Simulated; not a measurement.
# Two states of Ba$_{2}$NiWO$_{6}$

```
Ba W Ni O
1.0
     8.03992    0.00000    0.00000
     0.01584   -5.68520    0.00000
     0.00000    0.00000   18.53032
Ba W Ni O
2 1 1 6
Direct
  0.62157 0.86959 0.54129
  0.13615 0.85870 0.53008
  0.36061 0.36795 0.53268
  0.87609 0.36213 0.53098
  0.39135 0.64908 0.46065
  0.61926 0.38495 0.53133
  0.88200 0.63097 0.45871
  0.12055 0.36765 0.52858
  0.88218 0.13590 0.46164
  0.36841 0.14905 0.46143
```

The numbers come from plane-wave PAW DFT: PBEsol, with U = 2.45 eV and J = 0.86 eV on Ni d, U = 3.42 eV and J = 0.8 eV on W d (all-electron-ortho-atomic projectors), dipole correction along c with an applied field of -0.068 V/Å, 420 eV, 3×3×1 (shifted by 0.5, 0.5, 0 steps) k points, fermi-dirac occupations (width 0.1 eV). Nothing was relaxed.

State A: Ni4 up (collinear spin). State B: Ni4 down (collinear spin).

Which state is lower, and how do they differ?

They are level within 1 meV an atom.

```tsv
state	free energy (meV/atom)	largest moment in a small sphere (μB)	net moment (μB/cell)	gap on mesh (eV)	pressure (GPa)	largest force (eV/Å)
A	0.0	1.09	2.36	0.04 (under the smearing)	-2.6	9.89
B	0.8	1.11	0.52	metal	-2.6	9.84
```

Origin: a slab in vacuum, so it need not be a known compound. Caveats: the exchange-correlation potential is rough where the density is thin; another magnetic order, which this cell may not hold, can open a gap; the k mesh is coarse if the cell is a metal; atoms or cell far from equilibrium; stress is the mean over slab and vacuum.

Run times: of two timed runs behind this (inputs of 10 atoms), the shorter took 53 s of wall time and the longer 59 s, on 4 threads (processor not recorded). The program was a development build.
